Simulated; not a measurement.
Theory: DFT PBE, scalar-relativistic, plane waves, PAW. Settings: cutoff 420 eV, Γ-centred meshes spaced at most about 0.3 Å⁻¹, and about 0.25 Å⁻¹ or finer for metals (2π included), Gaussian smearing. No spin polarisation.

These are static total energies at zero pressure.

Two forms of Ca3TlRh were relaxed alike.

A.

```yaml
crystal:
  lattice:
    - [-2.74706, 2.74706, 5.21039]
    - [2.74706, -2.74706, 5.21039]
    - [2.74706, 2.74706, -5.21039]
  atoms:
    - { symbol: Ca, position: [0.95914, 0.45914, 0.50000] }
    - { symbol: Ca, position: [0.45914, 0.95914, 0.50000] }
    - { symbol: Ca, position: [0.69747, 0.69747, 0.00000] }
    - { symbol: Tl, position: [0.16627, 0.16627, 0.00000] }
    - { symbol: Rh, position: [0.42590, 0.42590, 0.00000] }
```

B.

```yaml
crystal:
  lattice:
    - [7.85445, 0.00000, 0.00000]
    - [-3.92723, 6.80215, 0.00000]
    - [0.00000, 0.00000, 5.66849]
  atoms:
    - { symbol: Ca, position: [0.82318, 0.64637, 0.75000] }
    - { symbol: Ca, position: [0.35363, 0.17682, 0.75000] }
    - { symbol: Ca, position: [0.82318, 0.17682, 0.75000] }
    - { symbol: Ca, position: [0.17682, 0.35363, 0.25000] }
    - { symbol: Ca, position: [0.64637, 0.82318, 0.25000] }
    - { symbol: Ca, position: [0.17682, 0.82318, 0.25000] }
    - { symbol: Tl, position: [0.66667, 0.33333, 0.25000] }
    - { symbol: Tl, position: [0.33333, 0.66667, 0.75000] }
    - { symbol: Rh, position: [0.00000, 0.00000, 0.00000] }
    - { symbol: Rh, position: [0.00000, 0.00000, 0.50000] }
```

**Question.** Which form is favoured at zero pressure, and by what margin per atom?

**Answer.** B is lower, by 77 meV/atom. A has space group I4mm (No. 107), 31.5 Å³/atom and no gap on its mesh; B has space group P6_3/mmc (No. 194), 30.3 Å³/atom and no gap. Counting all near atoms (those within 1.25 times the shortest distance at each site; a plus sign parts nearer from farther groups; a slash parts the counts of unlike sites), A has Ca 1/2, Tl 1, Rh 6 and B has Ca 2, Tl 6+6, Rh 8. The denser one is the lower, and pressure would at first widen the difference. In A, around Ca on a site of symmetry 2mm lie 2 Rh at 2.77 Å, 2 Tl at 3.49 Å and 8 Ca at 3.70–3.88 Å; Tl is surrounded by 1 Rh at 2.71 Å and 4 Ca at 3.49 Å; around Rh lie 1 Tl at 2.71 Å and 5 Ca at 2.77–2.83 Å; 1 more site not described. In B, Ca is surrounded by 2 Rh at 2.79 Å, 2 Tl at 3.54 Å, 6 Ca at 3.69–3.72 Å and 2 Tl at 3.93 Å; Tl is surrounded by 6 Ca at 3.54 Å and 6 Ca at 3.93 Å; Rh has 6 Ca at 2.79 Å and 2 Rh at 2.83 Å. Both come from invented guesses. The lowest form computed isn't among them: it has space group P6_3/m (No. 176), 29.7 Å³/atom and lies 33 meV/atom below the best shown.

These runs have no spin–orbit coupling, which can matter for Tl. Cells relaxed within their symmetry can be saddle points. Some candidate types were left out of the draw beforehand, so a known form may be missing.
